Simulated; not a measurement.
# Transmission past a defect: Mo wire along [111], 3 atoms a period, Fe placed on top of one Mo, part 2 of 4

Aim: how much does this defect scatter, and at which energies?

DFT PBE, plane waves, PAW; relaxation of a wire's period (the session's first sound run).

So far. Step 2 (Relaxing the period): The cell's length comes to 2.615 Å with spin left out.

## Step 3: The wire at its relaxed period

This step: DFT PBE, plane waves, PAW; channels and complex bands of a perfect wire.

At the relaxed period the Bloch states of the perfect wire are found at each energy: those that move forward count the open channels, and those that decay describe how a disturbance dies away inside the wire itself. An energy step of 0.05 eV is too coarse for the program's thermal average, and saves time.

input.yaml

```yaml
crystal:
  lattice:
    - [9.034, 0.0, 0.0]
    - [0.0, 9.38, 0.0]
    - [0.0, 0.0, 2.6147931865]
  atoms:
    - { symbol: Mo, position: [0.385824073, 0.380275258, 0.015281082] }
    - { symbol: Mo, position: [0.385824073, 0.619724742, 0.318052251] }
    - { symbol: Mo, position: [0.604758475, 0.5, 0.666666667] }
kpoints:
  mp_grid: { grid: [1, 1, 31] }
scf:
  occupations: { method: fermi_dirac, width: 0.05 }
hamiltonian:
  xc: pbe
output:
  transmission:
    e_range: [-1.5, 1.5]
    de: 0.05
    kmesh: [1, 1]
    reduced_basis: true
    leads: [[0, 0]]
basis:
  ecutwfc: "340 eV"
```

Launch:

```console
$ dft run input.yaml --threads 4 --pin off --max-ram 16384MiB --backend cpu --events-out ev --progress --plain --runs-dir out
```

Numbers of over 12 decimals in the logs are rounded to 6 here.

Output:

```text
Warning: basis.ecutwfc = 340 eV is below the records' recommended 420 eV, and the density's cutoff is lower with it unless basis.ecutrho_ratio is high enough to keep the records' density cutoff: compare with a run at a higher cutoff
[...]
Crystal: 3 atoms, lattice volume = 221.575 Å³
Basis set: ecut = 340 eV, 3109 PW (Γ)
Bands: 26, of which v1, the nominal top of the filled ones, is band 21 counted from 1 (20 counted from 0)
Symmetry: 2 space group operations
[...]
k-points: 16 of 31
[...]
SCF iter   1: F=—  HF=-14860.538574 eV  |F-HF|=—  |Δ(HF+E_count)|=         —  Δρ=6.83e-3  dr2=1.68e-1  ethr=1.77e-3  ⟨swp⟩=7.3  Hψ=1973  notcnv=0
[...]
SCF iter   9: F=-14860.532401 eV  HF=-14860.532401 eV  |F-HF|=1.21e-8  |Δ(HF+E_count)|=   9.02e-8  Δρ=2.33e-6  dr2=2.48e-8  ethr=2.38e-10  ⟨swp⟩=4.4  Hψ=1138  notcnv=0
SCF 1 converged in 9 iterations: F = -14860.532401 eV  dr2 = 2.48e-8
[...]
transmission: 3 of 18 steps passed
transmission: 6 of 18 steps passed
[...]
transmission: 18 of 18 steps passed
SCF converged after 9 iterations
Free energy (F): -14860.532401 eV
[...]
Internal energy: -14860.481900 eV  (E = F + TS)
E sigma→0 (E₀):  -14860.507150 eV
Entropy (-TS):   -0.050501 eV (-16.834 meV/atom)
Fermi energy:    1.470106 eV
[...]
--- Band table (eV; the first three rows and the last of 16) ---
  k-point 0: bands = [... 17 lower, -0.4946, -0.2707, 1.1800, 1.2760, 1.5002, 1.5066, 2.3148, 3.0411, ... 1 higher]
  k-point 1: bands = [... 17 lower, -0.4919, -0.2516, 1.1311, 1.2298, 1.3915, 1.6537, 2.2383, 3.0537, ... 1 higher]
  k-point 2: bands = [... 17 lower, -0.4854, -0.1950, 1.0090, 1.0502, 1.4069, 1.7778, 2.0378, 3.0915, ... 1 higher]
  k-point 15: bands = [... 17 lower, -1.0803, 1.3345, 1.6329, 1.6747, 2.5950, 2.7348, 3.3767, 3.5895, ... 1 higher]
--- Transmission ---
  basis      : 607 plane waves across, 3 finite elements along
  points     : 1, standing for a mesh of 1 x 1
  energies   : 61 from -1.500000 to 1.500000 eV about the Fermi level, 0.050000 eV apart; the leads are filled to 0.000000 eV, and channels, transmission and decay are at 0.000000 eV
  crystal 0  : Mo3, at the sites [0, 0], period 2.6148 Å: whole cells are its period
    offset         : up to 0.0000 Å between an atom of the period and one for which it stands
    channels       : 4.000000e0 a spin
    conductance    : none, the energies end too early or step too widely for 300 K: set another output.transmission.e_range or a lower de, or, where they end at an eighth of basis.ecutwfc, a higher one
```

Run time: 31 s. Hardware: 4 threads of Arm Neoverse V1, shared host; peak memory 0.82 GiB; 1.7 min of CPU time.

Reading the cycles: dr2 is the Hartree energy of the density residual (eV), the measure of convergence; HF is the Harris–Foulkes estimate of the energy, which meets the free energy F at convergence.

This step gave:

```yaml
energy_at_zero_smearing: -14860.5072 eV
channels_at_the_energy_nearest_the_fermi_level_one_spin: 4
band_gap: 0 eV
```

The open channels of the lead, one spin by energy, zero at the Fermi level:

| energy (eV) | open channels of the lead, one spin |
| --- | --- |
| -1.50 | 5 |
| -1.40 | 5 |
| -1.35 | 5 |
| -1.25 | 3 |
| -1.20 | 3 |
| -1.10 | 3 |
| -1.00 | 3 |
| -0.95 | 5 |
| -0.85 | 5 |
| -0.75 | 5 |
| -0.70 | 5 |
| -0.60 | 5 |
| -0.55 | 5 |
| -0.45 | 7 |
| -0.35 | 7 |
| -0.30 | 7 |
| -0.20 | 6 |
| -0.10 | 5 |
| -0.05 | 6 |
| 0.00 | 4 |
| 0.05 | 6 |
| 0.10 | 6 |
| 0.20 | 7 |
| 0.30 | 6 |
| 0.35 | 6 |
| 0.45 | 6 |
| 0.55 | 4 |
| 0.60 | 4 |
| 0.70 | 4 |
| 0.75 | 4 |
| 0.85 | 5 |
| 0.95 | 5 |
| 1.00 | 5 |
| 1.10 | 5 |
| 1.20 | 4 |
| 1.25 | 4 |
| 1.35 | 3 |
| 1.40 | 5 |
| 1.50 | 5 |

The slowest values at each energy, most degenerate partners merged, listed up to 1.5 1/Å. Table of Im kz of the slowest decaying states by energy, zero at the Fermi level:

| energy (eV) | decay 1 (Å⁻¹) | decay 2 (Å⁻¹) | decay 3 (Å⁻¹) | decay 4 (Å⁻¹) |
| --- | --- | --- | --- | --- |
| -1.50 | 0.201 | 0.320 | 0.343 | 0.442 |
| -1.40 | 0.180 | 0.313 | 0.365 | 0.452 |
| -1.25 | 0.0496 | 0.147 | 0.301 | 0.387 |
| -1.15 | 0.0887 | 0.120 | 0.292 | 0.395 |
| -1.00 | 0.0552 | 0.110 | 0.276 | 0.403 |
| -0.90 | 0.114 | 0.265 | 0.405 | 0.465 |
| -0.80 | 0.112 | 0.253 | 0.405 | 0.461 |
| -0.65 | 0.0936 | 0.232 | 0.402 | 0.453 |
| -0.55 | 0.0624 | 0.218 | 0.397 | 0.445 |
| -0.40 | 0.201 | 0.388 | 0.429 | 0.595 |
| -0.30 | 0.198 | 0.380 | 0.416 | 0.567 |
| -0.20 | 0.0537 | 0.197 | 0.370 | 0.402 |
| -0.05 | 0.0362 | 0.193 | 0.358 | 0.376 |
| 0.00 | 0.0223 | 0.0443 | 0.191 | 0.356 |
| 0.05 | 0.0431 | 0.189 | 0.356 | 0.360 |
| 0.20 | 0.178 | 0.325 | 0.393 | 0.443 |
| 0.30 | 0.167 | 0.177 | 0.303 | 0.414 |
| 0.40 | 0.154 | 0.255 | 0.281 | 0.430 |
| 0.55 | 0.0793 | 0.130 | 0.255 | 0.337 |
| 0.65 | 0.108 | 0.127 | 0.259 | 0.379 |
| 0.80 | 0.0532 | 0.156 | 0.273 | 0.431 |
| 0.90 | 0.0641 | 0.158 | 0.275 | 0.415 |
| 1.00 | 0.104 | 0.147 | 0.269 | 0.404 |
| 1.15 | 0.106 | 0.138 | 0.251 | 0.360 |
| 1.25 | 0.00416 | 0.0333 | 0.152 | 0.231 |
| 1.40 | 0.114 | 0.166 | 0.187 | 0.262 |
| 1.50 | 0.142 | 0.143 | 0.156 | 0.254 |

At the computed energy nearest the Fermi level there are 4 channels a spin.

(Part 2 of 4 ends here.)

[Logs are printed without paths, hosts, clocks, repeated set-up lines and the standing remarks that a program may print on its own settings, such as how far it seeks lower states.]

[Hosts, paths, dates, database ids (printed as entryN), source tags and the programs' standing remarks are cut or masked in the printed files.]
